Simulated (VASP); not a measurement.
Write the native input for VASP 6.6.1 that does the following.

| Item | Value |
| --- | --- |
| Task | relaxation of cell and atoms |
| Functional | PBE |
| Potentials or basis | VASP PAW PBE potentials, release 64 (Mg, Se) |
| Cutoff | 520 eV |
| k mesh | 7 × 7 × 7 |
| Occupations | gaussian, width 0.03 eV |
| Spin | no spin polarisation |
| Further INCAR settings | ALGO = Normal; EDIFF = 1e-06; IBRION = 2; EDIFFG = -0.01; NSW = 90; ISIF = 3 |

The structure of MgSe lies in POSCAR:

```
MgSe
1.0
    0.0000000000      3.0010000000      3.0010000000
    3.0010000000      0.0000000000      3.0010000000
    3.0010000000      3.0010000000      0.0000000000
Mg Se
1 1
Direct
    0.0000000000      0.0000000000      0.0000000000
    0.2500000000      0.2500000000      0.2500000000
```

The cell was built by a generator and needn't be a form met in nature.

One way to write it, as run:

INCAR

```
SYSTEM = MgSe
  PREC = Accurate
  ENCUT = 520
  EDIFF = 1E-6
  ISMEAR = 0
  SIGMA = 0.03
  LREAL = .False.
  LASPH = .True.
  NELM = 120
  ALGO = Normal
  ISIF = 3
  LWAVE = .False.
  LCHARG = .False.
  GGA = PE
  IBRION = 2
  NSW = 90
  EDIFFG = -0.01
```

KPOINTS

```
regular mesh
0
Gamma
  7 7 7
  0 0 0
```

Potentials or basis: VASP PAW PBE potentials, release 64 (Mg, Se).

Run with:

```console
$ cat potpaw_PBE.64/Mg/POTCAR potpaw_PBE.64/Se/POTCAR > POTCAR
$ mpirun -np 1 vasp_std > vasp.out
```

It gave:

```
Relaxed volume                         : 26.90 Å³/atom
Relaxed cell                           : a = 4.237 Å, b = 4.237 Å, c = 4.237 Å, α = 60.00°, β = 60.00°, γ = 60.00°
Space group after relaxing (to 0.05 Å) : F-43m (No. 216)
Energy gained by relaxing              : 0.1 meV/atom
Ionic steps                            : 2
Pressure after relaxing                : 0.0 GPa
Band gap on the k mesh                 : 2.54 eV, direct
```

It took 8.4 s on 1 thread of AMD EPYC 9R45 96-Core Processor (Zen 5), on a shared host, peak memory 0.15 GiB.
